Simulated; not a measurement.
**Structure relaxation of FeNi3**

All numbers below come from DFT PBE, scalar-relativistic, plane waves, PAW. Cutoff 420 eV, Γ-centred k mesh, Gaussian smearing, collinear spin, first started from parallel moments.

FeNi3 was placed on the BiF3 (D0_3) structure type (Fm-3m, No. 225), with Fe in place of Bi, Ni in place of F, at a guessed volume.

```xyz
4
Lattice="0.0000 2.8497 2.8497 2.8497 0.0000 2.8497 2.8497 2.8497 0.0000" Properties=species:S:1:pos:R:3 pbc="T T T"
Fe    0.0000    0.0000    0.0000
Ni    2.8497    2.8497    2.8497
Ni    1.4249    1.4249    1.4249
Ni    4.2746    4.2746    4.2746
```

Cell and atoms relax at zero pressure; the relaxation can't lower the symmetry of the start. After a coarse first stage the cell is made exact in the group found at 0.06 Å.

The zero of energy is the elements' standard structures at the same level; no fitted shifts are applied.

(1) What does it relax into?

(2) What are its volume, energy, gap and moment?

## Answers

(1) It keeps Fm-3m (No. 225). The result has the BiF3 (D0_3) structure. Conventional cell: a = 5.641 Å. Fe is coordinated by 8 Ni at 2.44 Å and 6 Ni at 2.82 Å; Ni on Wyckoff site b (1 atom of the primitive cell) is coordinated by 8 Ni at 2.44 Å and 6 Fe at 2.82 Å; around Ni on Wyckoff site c (2 atoms of the primitive cell) lie 4 Fe at 2.44 Å, 4 Ni at 2.44 Å and 6 Ni at 2.82 Å.

```
Fe Ni
1.0
     0.00000    2.82067    2.82067
     2.82067    0.00000    2.82067
     2.82067    2.82067    0.00000
Fe Ni
1 3
Direct
  0.00000 0.00000 0.00000
  0.50000 0.50000 0.50000
  0.25000 0.25000 0.25000
  0.75000 0.75000 0.75000
```

(2) The volume per atom is 11.22 Å³, the density is 8.58 g/cm³ and the energy over the elements is 0.02 eV/atom. The gap on the 14×14×14 mesh is 0 eV (a metal) and the net moment per atom is 1.12 μB. The largest site moment is 2.85 μB.

The final run used a 14×14×14 mesh on its 4-atom cell and 0.10 eV smearing. For metals, differences of a few meV/atom aren't resolved. A structure relaxed within its symmetry needn't be a true minimum. The steps took roughly 110 core-seconds in all.

Cost: 3 runs of about 1.9 core-minutes in all, on Arm Neoverse V1 (shared hosts).